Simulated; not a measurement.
These are results of DFT PBE, scalar-relativistic, plane waves, PAW, and for the lanthanide a 4f-in-core norm-conserving potential, not measurements. Cutoff 690 eV, Γ-centred meshes of about 0.25 Å⁻¹ or finer for metals and 0.3 Å⁻¹ for insulators (2π included), Gaussian smearing. No spin polarisation.

Relaxed structures of K3TmBi, with energies over the first row. Coordination counts all near atoms (those within 1.25 times the shortest distance at each site; a plus sign parts nearer from farther groups; a slash parts the counts of unlike sites).

```
#    form                   sites  V (Å³/atom)           coordination  ΔE (meV/atom)
1    Cmmm  K 4i, 2c; Tm 2a; Bi 2d         56.3  K 2+4/7, Tm 2, Bi 2+2              0
2  P6/mmm      K 3g; Tm 1a; Bi 1b         60.3        K 6, Tm 2, Bi 2             13
```

A further structure, relaxed alike:

```yaml
crystal:
  lattice:
    - [6.97420, 0.00000, 0.00000]
    - [0.00000, 6.97420, 0.00000]
    - [0.00000, 0.00000, 5.94772]
  atoms:
    - { symbol: K, position: [0.00000, 0.00000, 0.00000] }
    - { symbol: K, position: [0.50000, 0.00000, 0.50000] }
    - { symbol: K, position: [0.00000, 0.50000, 0.50000] }
    - { symbol: Tm, position: [0.50000, 0.50000, 0.00000] }
    - { symbol: Bi, position: [0.50000, 0.50000, 0.50000] }
```

Task: Where does it fall in the ranking, and at what energy?

Result: It is the lowest, 122 meV/atom below row 1, with space group P4/mmm (No. 123) and 57.9 Å³/atom. Counting all near atoms, this cell has K 2/12, Tm 2, Bi 2+4 and row 1 has K 2+4/7, Tm 2, Bi 2+2. Around K on a site of symmetry 4/mmm lie 8 K at 4.58 Å and 4 Tm at 4.93 Å; around K on a site of symmetry mmm lie 2 Bi at 3.49 Å, 4 K at 4.58 Å and 4 Tm at 4.58 Å; around Tm lie 2 Bi at 2.97 Å, 8 K at 4.58 Å and 4 K at 4.93 Å; Bi is surrounded by 2 Tm at 2.97 Å and 4 K at 3.49 Å.

For metals, differences of a few meV/atom aren't resolved. Spin–orbit coupling, which can matter for Bi, is left out. Cells relaxed within their symmetry can be saddle points. Some types were kept out of the candidates beforehand, so the set may lack a known form.

The lanthanide is trivalent by construction, without f bands, f moments or other valences.

Wall time of the runs, where recorded: PBE cell relaxation (3 runs, 5 atoms), 2.4 to 7.5 min each on one thread; PBE phonon run, 7.7 min on 3 threads. They ran on Arm Neoverse V1. Launch command of the longest: `dft run input.yaml --threads 3 --pin off --max-ram 8448MiB --backend cpu --events-out ev --progress --plain --runs-dir out`. This isn't a like-for-like benchmark. The hosts were shared, and the program was a development build.
